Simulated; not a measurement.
## ¹⁴N fingerprints of the forms of TaNO

All values are calculated (DFT, r2SCAN, plane waves and PAW, scalar-relativistic, 500 eV cutoff), not measured. Q(¹⁴N) = 20.44 mb, I = 1. The cells come from the COD, with the atoms relaxed (PBE, cell held). Calculated pressures reach 3 GPa in size and forces 0.2 eV/Å in them. Spin–orbit coupling is left out, which moves gradients at and beside heavy atoms (Ta) by some per cent and at some sites by far more.

Q: Rank the structures by their largest ¹⁴N |C_Q|, smallest first.
A. C2/m, 12 atoms in the cell run; N sites: (1) 4 Ta at 2.05–2.21 Å. (2) 3 Ta at 1.91–2.21 Å.
B. P2_1/c, 12 atoms in the cell run; N site: 4 Ta at 2.06–2.17 Å

A: B (0.541 MHz), A (0.910 MHz).

Of two timed runs behind this, the shorter needed 22 s of wall time and the longer 33 s, on 4 threads of Intel Xeon 6975P-C (Granite Rapids) or Intel Xeon Platinum 8259CL (Skylake/Cascade Lake). Shared hosts; development build.
